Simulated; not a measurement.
## Ga2S3 at a changed volume: ⁶⁹Ga NMR of the central transition

Cell: a COD entry, relaxed with PBE at fixed cell and then changed (volume scaled by 1.02, ions relaxed).

Space group Cc (No. 9); a = 11.1806, b = 6.4374, c = 7.0675 Å, β = 121.17°.

| site | Wyckoff | site symmetry | x | y | z |
| --- | --- | --- | --- | --- | --- |
| Ga1 | 4a | 1 | 0.5416 | 0.9026 | 0.1249 |
| Ga3 | 4a | 1 | 0.2002 | 0.9327 | 0.1154 |
| S5 | 4a | 1 | 0.4941 | 0.5857 | 0.9820 |
| S7 | 4a | 1 | 0.3383 | 0.9045 | 0.5011 |
| S9 | 4a | 1 | 0.6751 | 0.0834 | 0.0095 |

One atom of each set is listed; the run and its k-mesh use a cell of 10 atoms with edges of 6.45, 6.45, 7.07 Å.

All values are calculated (DFT, PBE, plane waves and PAW, scalar-relativistic, 420 eV cutoff, Γ-centred 8×8×7 k-points, Fermi–Dirac smearing 0.02 eV), not measured.

⁶⁹Ga has I = 3/2 and Q = 171.0 mb (Pyykkö 2018); at 16.4 T its Larmor frequency is ν₀ = 168.1 MHz. Only the quadrupole interaction is simulated: positions count from each site's isotropic chemical shift, and shift anisotropy, dipolar and J coupling are left out.

(1) Give C_Q, η, the quadrupolar product P_Q = |C_Q|(1 + η²/3)^½, the second-order isotropic shift and the breadth of the pattern (static powder) for each Ga site.

Answers

(1) 

```json
{"site": "Ga1", "first shell": "4 S at 2.22–2.35 Å", "C_Q (MHz)": "-22.4", "η": "0.35", "P_Q (MHz)": "22.8", "δ_QIS (ppm)": "-461", "breadth (kHz)": "509"}
{"site": "Ga3", "first shell": "4 S at 2.22–2.34 Å", "C_Q (MHz)": "-23.5", "η": "0.18", "P_Q (MHz)": "23.7", "δ_QIS (ppm)": "-495", "breadth (kHz)": "496"}
```

δ_QIS = −(ν_Q²/30ν₀²)[I(I+1) − 3/4](1 + η²/3) × 10⁶ ppm with ν_Q = 3|C_Q|/[2I(2I−1)]; it falls as 1/B₀² in ppm, and the breadth as 1/B₀ in kHz.

At Ga1 and Ga3 V_zz points along its shortest bond, to S (within 4°) in each case.

The relaxation (3 steps) took 59 s of wall time (3.8 min of CPU time) and 1.6 GiB at its peak, on 4 threads of Intel Xeon Platinum 8488C (Sapphire Rapids) (x86_64; 16 cores open to the job, memory cap 8.0 GiB, no GPU), a shared host with a load of 0.1 a core.
